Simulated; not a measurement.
# What DFT gives for Mg$_{2}$W$_{2}$Se

```
CELL_PARAMETERS angstrom
5.38434 -0.16284 -0.00541
-0.19694 6.42486 0.08342
0.02692 0.07152 5.36714
ATOMIC_POSITIONS crystal
W 0.03485 0.19563 0.22501
W 0.00520 0.81092 0.74104
Mg 0.51340 0.65377 0.27397
Mg 0.49101 0.31281 0.70559
Se 0.91494 0.39977 0.79548
```

Single point with r2SCAN, no spin polarisation. Cutoff 500 eV, PAW datasets, 4×3×4 (shifted by 0.5, 0, 0 steps) k mesh, fermi-dirac filling (width 0.1 eV).

(1) What happens at the Fermi level?

(2) Describe some of the short contacts.

(3) What does the stress say?

(4) Is it stable against the elements?

(5) Which element gives electrons and which takes them?

Origin: a cell with a point defect, so it need not be a known compound. Caveats: many states at the Fermi level without spin polarisation, so a magnetic state may lie lower; the k mesh is coarse if the cell is a metal; atoms or cell far from equilibrium.

Answers

(1) It is a metal on this mesh, though the bands barely overlap, with about 8.6 states/eV a cell as the mean within 0.25 eV of the Fermi level, mostly W d (86 %).

(2) Mg–Se at 2.37 Å: least valence density 0.30 e/Å³ and ELF 0.12 there. W–Se at 2.67 Å: least valence density 0.43 e/Å³ and ELF 0.42 there. Mg–Mg at 3.14 Å: least valence density 0.09 e/Å³ and ELF 0.55 there. Both are smooth PAW fields, read partly inside the augmentation spheres.

(3) The pressure is -13.3 GPa (compression positive), so with the atoms held at these fractions the cell would first shrink; the forces are large, so a full relaxation may end otherwise. The principal stresses -17.1, -16.3, -6.5 GPa differ, so its shape would change too.

(4) 2.73 eV an atom against the elements' usual phases (free molecules for gases, crystals otherwise, with no correction for O₂ or N₂), so at this geometry it isn't bound against them. Relaxing would lower it.

(5) Bader charges in e: Mg +0.57 to +1.31, W -0.29 to -0.26, Se -1.33. In the mean Mg gives up most and Se takes most.

The run behind this (5 atoms in its input) needed 1.7 min (wall time) on 2 threads (processor not recorded). The program was a development build.
